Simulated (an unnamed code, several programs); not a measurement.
MgZnO₂ as one 4-atom ordering (P-4m2) on the zincblende lattice, relaxed with r2SCAN in the unnamed code (plane waves, PAW): the symmetry is P-4m2 (No. 115, tetragonal); conventional cell a = 3.240 Å, c = 4.496 Å, 11.80 Å³ an atom. Around Mg lie 4 O at 1.96 Å; around O lie 2 Mg at 1.96 Å and 2 Zn at 1.98 Å; around Zn lie 4 O at 1.98 Å. The cell was then scaled with its shape and fractional coordinates held, which makes it stiffer than a relaxed compression. No spin polarisation. The prototype was imposed, so other structures may be more stable.

```csv
V (Å³/atom),E (meV/atom)
11.094,20.30
11.448,4.81
11.802,0.00
12.510,16.44
```

Q: Pass a cubic E = c₀ + c₁u + c₂u² + c₃u³, with u = V − 11.713 Å³, through these points.

A: c₀ = 0.29, c₁ = -6.567, c₂ = 38.147, c₃ = -5.6167 (meV and Å³).

Q: Where is the minimum, and what bulk modulus follows?

A: dE/du = 0 at u = +0.088, so V₀ = 11.80 Å³. B = V₀ d²E/dV² = 11.80 × (2c₂ + 6c₃u) = 11.80 × 73.336 = 865 meV/Å³, and 1 meV/Å³ is 0.16022 GPa: 139 GPa. A third-order Birch-Murnaghan fit to all five points gives 11.80 Å³ and 137 GPa.

Q: Predict the energy and the pressure at the withheld volume, 12.156 Å³.

A: With u = +0.443: E ≈ 4.38 meV and P = −dE/dV ≈ -3.83 GPa. The run gives 4.32 meV and, from its stress, -3.81 GPa.

Timing: 5 of the runs behind this (r2SCAN single point; inputs of 4 atoms) needed 3.8 to 4.7 s of wall time each (median 3.9 s), on 2 threads of Arm Neoverse V2. Launch command: `dft run input.yaml --threads 2 --pin off --max-ram 2764MiB --backend cpu --events-out ev --progress --plain --runs-dir out`. The hosts were shared with other jobs. The unnamed code was a development build.
